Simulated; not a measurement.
Is this NdH3 structure stable?

The structure comes from a generated guess, relaxed at this level; another structure or a mixture of phases may lie lower.

Level of theory: DFT PBE, scalar-relativistic, plane waves, PAW, and for the lanthanide a 4f-in-core norm-conserving potential. The final run on the 4-atom cell used 660 eV, a Γ-centred 14×14×14 mesh, 0.10 eV smearing and no spin polarisation.

```
CELL_PARAMETERS angstrom
0.00000 2.71053 2.71053
2.71053 0.00000 2.71053
2.71053 2.71053 0.00000
ATOMIC_POSITIONS crystal
Nd 0.50000 0.50000 0.50000
H 0.75000 0.75000 0.75000
H 0.25000 0.25000 0.25000
H 0.00000 0.00000 0.00000
```

Energies over the elements count from the elements' standard structures at the same level (H₂ as a molecule), with no fitted energy shifts.

Question: These tests were run: energy against the elements; phonons at Γ. What do they show?

Answer:

```
                       test                             result
energy against the elements                      −0.50 eV/atom
               phonons at Γ  imaginary modes down to 203i cm⁻¹
```

It fails one test: phonons at Γ. So it isn't even a local minimum.

With hydrogen, zero-point motion can shift formation energies by some tens of meV/atom. The run for the phonons used a 14×14×14 k mesh and Fermi–Dirac smearing of 0.15 eV.

The lanthanide is trivalent by construction, without f bands, f moments or other valences. The reference runs of the other elements, and any phases without the lanthanide, used 420 eV, which shifts energies against them by under 10 meV/atom. The lanthanide's reference is the lowest of its hcp, dhcp and fcc cells.

Wall-clock times, where recorded: PBE single point (4 atoms), 2.8 s; PBE cell relaxation (2 runs, 4 atoms), 13 to 44 s each; PBE phonon run, 2.2 min. They ran on one thread of Intel Xeon at 2.5 GHz (Skylake/Cascade Lake). Launch command: `dft run input.yaml --threads 1 --pin off --max-ram 2560MiB --backend cpu --events-out ev --progress --plain --runs-dir out`. The times give a sense of scale, and aren't a controlled comparison. The hosts were shared, and the program was a development build.
